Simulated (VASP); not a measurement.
# TiTe (F-43m) in VASP: further runs, part 2 of 2

VASP 6.6.1. The steps go on from the part before.

## (3) Core levels, PBEsol

Input file INCAR:

```
PREC = Accurate ; ENCUT = 520
EDIFF = 1E-7 ; ISMEAR = 0
SIGMA = 0.02 ; LREAL = F
LASPH = T ; NELM = 100
ALGO = Normal ; ISIF = 2
LWAVE = F ; LCHARG = F
GGA = PS ; ICORELEVEL = 1
```

Input file KPOINTS:

```
regular mesh
0
Gamma
  7 7 7
```

Input file POSCAR:

```
TiTe
1.0
    0.0000000000      3.3105989600      3.3105989600
    3.3105989600      0.0000000000      3.3105989600
    3.3105989600      3.3105989600      0.0000000000
Ti Te
1 1
Direct
    0.0000000000      0.0000000000      0.0000000000
    0.2500000000      0.2500000000      0.2500000000
```

Potentials or basis: VASP PAW PBE potentials, release 64 (Ti_sv, Te).

The run is started by

```
> cat potpaw_PBE.64/Ti_sv/POTCAR potpaw_PBE.64/Te/POTCAR > POTCAR
> mpirun -np 1 vasp_std > vasp.out
```

OUTCAR:

```text
PREC = Accurate
   ENCUT = 520
   EDIFF = 1E-7
   ISMEAR = 0
   LREAL = F
   LASPH = T
   NELM = 100
   ISIF = 2
   GGA = PS

 ion  position               nearest neighbor table
   1  0.000  0.000  0.000-   2 2.87   2 2.87   2 2.87   2 2.87
   2  0.250  0.250  0.250-   1 2.87   1 2.87   1 2.87   1 2.87

  LATTYP: Found a face centered cubic cell.
 ALAT       =     6.6211979200

  Lattice vectors:

 A1 = (   0.0000000000,   3.3105989600,   3.3105989600)
 A2 = (   3.3105989600,   0.0000000000,   3.3105989600)
 A3 = (   3.3105989600,   3.3105989600,   0.0000000000)

Analysis of symmetry for initial positions (statically):
=====================================================================
 Subroutine PRICEL returns:
 Original cell was already a primitive cell.

 Routine SETGRP: Setting up the symmetry group for a
 face centered cubic supercell.

 Subroutine GETGRP returns: Found 24 space group operations
 (whereof 24 operations were pure point group operations)
 out of a pool of 48 trial point group operations.

The static configuration has the point symmetry T_d .

Analysis of symmetry for dynamics (positions and initial velocities):
[... 173 lines left out ...]
      5      -7.7574      2.00000
      6       1.2023      2.00000
      7       1.2023      2.00000
      8       1.2023      2.00000
      9       4.2121      0.00000
     10       4.2121      0.00000
     11       4.9843      0.00000
     12       6.3713      0.00000
     13       6.3713      0.00000
[... 258 lines left out ...]
  band No.  band energies     occupation
      1     -53.4744      2.00000
      2     -29.8445      2.00000
      3     -29.8420      2.00000
      4     -29.8412      2.00000
      5      -7.2713      2.00000
      6      -0.0035      2.00000
      7       0.7185      2.00000
      8       1.2297      2.00000
      9       3.9155      2.00000
     10       4.1480      0.13926
     11       4.4166      0.00000
     12       4.9006      0.00000
     13       5.2729      0.00000

------------------------ aborting loop because EDIFF is reached ----------------------------------------

  FORCE on cell =-STRESS in cart. coord.  units (eV):
  Direction    XX          YY          ZZ          XY          YZ          ZX
  --------------------------------------------------------------------------------------
  -------------------------------------------------------------------------------------
  Total       -3.6361613     -3.6361613     -3.6361613      0.0000000      0.0000000      0.0000000
  in kB      -80.2793785    -80.2793785    -80.2793785      0.0000000      0.0000000      0.0000000
  external PRESSURE =     -80.2793785 kB  Pullay stress =       0.0000000 kB

 VOLUME and BASIS-vectors are now :
 -----------------------------------------------------------------------------
  energy-cutoff  :      520.00
  volume of cell :       72.57
      direct lattice vectors                 reciprocal lattice vectors
     0.000000000  3.310598960  3.310598960    -0.151030072  0.151030072  0.151030072
     3.310598960  0.000000000  3.310598960     0.151030072 -0.151030072  0.151030072
     3.310598960  3.310598960  0.000000000     0.151030072  0.151030072 -0.151030072

 POSITION                                       TOTAL-FORCE (eV/Angst)
 -----------------------------------------------------------------------------------
      0.00000      0.00000      0.00000         0.000000      0.000000      0.000000
      1.65530      1.65530      1.65530        -0.000000     -0.000000     -0.000000
 -----------------------------------------------------------------------------------
    total drift:                                0.000000      0.000000      0.000000

  FREE ENERGIE OF THE ION-ELECTRON SYSTEM (eV)
  ---------------------------------------------------
  free  energy   TOTEN  =       -11.4309114409 eV

  energy  without entropy=      -11.4282125511  energy(sigma->0) =      -11.42956200
```

OSZICAR:

```text
N       E                     dE             d eps       ncg     rms          rms(c)
DAV:   1     0.122207164166E+03    0.12221E+03   -0.83884E+03   520   0.127E+03
DAV:   2    -0.158382899893E+01   -0.12379E+03   -0.12137E+03   525   0.312E+02
DAV:   3    -0.125969640002E+02   -0.11013E+02   -0.10860E+02   885   0.913E+01
DAV:   4    -0.130942478059E+02   -0.49728E+00   -0.48948E+00   677   0.167E+01
DAV:   5    -0.131245237232E+02   -0.30276E-01   -0.30143E-01   768   0.358E+00    0.817E+00
DAV:   6    -0.118522770014E+02    0.12722E+01   -0.21225E+01   800   0.356E+01    0.538E+00
DAV:   7    -0.114473327429E+02    0.40494E+00   -0.35550E+00   751   0.180E+01    0.186E+00
DAV:   8    -0.114324049369E+02    0.14928E-01   -0.15087E-01   630   0.336E+00    0.438E-01
DAV:   9    -0.114311161199E+02    0.12888E-02   -0.14175E-02   770   0.123E+00    0.234E-01
DAV:  10    -0.114308738270E+02    0.24229E-03   -0.24389E-03   715   0.419E-01    0.126E-01
DAV:  11    -0.114309185241E+02   -0.44697E-04   -0.16369E-04   785   0.110E-01    0.334E-02
DAV:  12    -0.114309117910E+02    0.67331E-05   -0.20682E-05   652   0.240E-02    0.984E-03
DAV:  13    -0.114309111511E+02    0.63992E-06   -0.70367E-06   787   0.178E-02    0.245E-03
DAV:  14    -0.114309115378E+02   -0.38668E-06   -0.53028E-07   660   0.508E-03    0.233E-03
DAV:  15    -0.114309114167E+02    0.12111E-06   -0.59354E-08   335   0.219E-03    0.388E-04
DAV:  16    -0.114309114409E+02   -0.24189E-07   -0.15188E-08   300   0.828E-04
   1 F= -.11430911E+02 E0= -.11429562E+02  d E =-.269889E-02
```

stdout:

```text
POSCAR found type information on POSCAR TiTe
 POSCAR found :  2 types and       2 ions
 scaLAPACK will be used
 -----------------------------------------------------------------------------
|                                                                             |
|                                                                             |
|     You enforced a specific xc type in the INCAR file but a different       |
|     I HOPE YOU KNOW WHAT YOU ARE DOING!                                     |
|                                                                             |
 -----------------------------------------------------------------------------

 LDA part: xc-table for (Slater+PW92), standard interpolation
 POSCAR, INCAR and KPOINTS ok, starting setup
 FFT: planning ... GRIDC
 FFT: planning ... GRID_SOFT
 FFT: planning ... GRID
 WAVECAR not read
 entering main loop
```

Wall time 16 s (1 thread of Intel Xeon Platinum 8559C (Emerald Rapids), shared host); peak memory 0.2 GiB.

Results:

| Item | Value |
| --- | --- |
| Free energy | -11.4309 eV |
| Pressure | -8.0 GPa |
| Band gap on the k mesh | none (metal or under the smearing width) |

Levels at points of the mesh, in eV from the Fermi level:
| k point | band 5 | band 6 | band 7 | band 8 | band 9 | band 10 | band 11 | band 12 | band 13 |
| --- | --- | --- | --- | --- | --- | --- | --- | --- | --- |
| (0.00, 0.00, 0.00) | -11.88 | -2.92 | -2.92 | -2.92 | 0.09 | 0.09 | 0.86 | 2.24 | 2.24 |

Core levels (eV, on the scale of the bands):
```tsv
atom	levels
1 Ti	1s -4860.1, 2s -528.3, 2p -435.6
2 Te	1s -31612.2, 2s -4839.8, 2p -4343.2, 3s -956.0, 3p -794.7, 3d -550.9, 4s -155.5, 4p -105.5, 4d -32.9
```

Caveat: the PAW data sets were made with another functional, which shifts forces and pressure a little. The run has no spin-orbit coupling, so splittings on Te are missing.
